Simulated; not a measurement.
Recipe of this trial structure of Sn₅GeN₂: random cell by space group and Wyckoff sites (Cmmm, No. 65). Its size is a rough estimate.

```xyz
8
Lattice="2.6565 -4.2729 0.0000 2.6565 4.2729 0.0000 0.0000 0.0000 7.8077" Properties=species:S:1:pos:R:3 pbc="T T T"
Sn    2.6565    0.0000    3.9039
Sn    1.3282    2.1364    2.1275
Sn    1.3282   -2.1364    5.6803
Sn    1.3282    2.1364    5.6803
Sn    1.3282   -2.1364    2.1275
Ge    0.0000    0.0000    0.0000
N     2.6565   -3.3973    3.9039
N     2.6565    3.3973    3.9039
```

The calculation used DFT PBE, scalar-relativistic, plane waves, PAW. Cutoff 420 eV, Gaussian smearing, Γ-centred meshes. Cell and atoms relax first on a coarse mesh, the cell is then made exact in the group found at 0.06 to 0.08 Å, and last on a converged mesh; the steps can't lower the symmetry of their start. No spin polarisation.

A guess keeps its type if space group and coordination stay and the shape of the cell changes little (axis ratios within about 15 %, angles within 6°); the volume may change.

Task: Does this structure survive the relaxation?

Result: It doesn't keep its type. The symmetry stays Cmmm (No. 65). The volume per atom grows by 10.8 %, from 22.2 to 24.6 Å³. The shortest distance goes from 1.75 Å (N–N) to 1.12 Å (N–N). The end holds N–N pairs as short as in free N₂ molecules (shortest 1.12 Å). Counting neighbours within 15 % of an atom's shortest distance, the start has Ge 8, N 1, Sn 4/12 and the end Ge 8, N 1, Sn 7/14. In detail, at the end Sn on a site of symmetry mmm has 2 N at 3.18 Å, 8 Sn at 3.35 Å and 4 N at 3.54 Å; Ge is surrounded by 8 Sn at 3.01 Å and 4 N at 3.79 Å; around N lie 1 N at 1.12 Å, 5 Sn at 3.07–3.18 Å, 6 Sn at 3.54–3.70 Å and 2 Ge at 3.79 Å; 1 more site not described.

```cif
data_structure
_symmetry_space_group_name_H-M 'Cmmm'
_symmetry_Int_Tables_number 65
_cell_length_a 6.9895
_cell_length_b 7.4915
_cell_length_c 7.5045
_cell_angle_alpha 90.000
_cell_angle_beta 90.000
_cell_angle_gamma 90.000
_cell_volume 392.95
loop_
_atom_site_label
_atom_site_type_symbol
_atom_site_symmetry_multiplicity
_atom_site_Wyckoff_symbol
_atom_site_fract_x
_atom_site_fract_y
_atom_site_fract_z
_atom_site_occupancy
Sn1 Sn 2 c 0.50000 0.00000 0.50000 1
Sn2 Sn 8 m 0.25000 0.25000 0.21186 1
Ge1 Ge 2 a 0.00000 0.00000 0.00000 1
N1 N 4 j 0.50000 0.57501 0.50000 1
```

The zero of energy is the elements' standard structures at the same level (N₂ as a molecule); no fitted shifts are applied. The references include grey tin.

Task: At what energy does it end?

Result: +0.27 eV/atom. It can't be a ground state, since the elements alone are lower.

The last run used a 6×6×4 mesh (in the run's order of axes) for its 8-atom cell and Gaussian smearing of 0.10 eV. A structure relaxed within its symmetry needn't be a true minimum. Another cell of the same search, in I4/m, lies 110 meV/atom lower, so this cell isn't the stable form at this level.

In counts of neighbours, a slash parts the counts of unlike sites.

Run times: 3 of the runs behind this (PBE cell relaxation; inputs of 8 atoms) took 93 s to 4.5 min of wall time each, on one thread of Arm Neoverse V2. Launch command: `dft run input.yaml --threads 1 --pin off --max-ram 2560MiB --backend cpu --events-out ev --progress --plain --runs-dir out`. The hosts were shared, and the program was a development build.
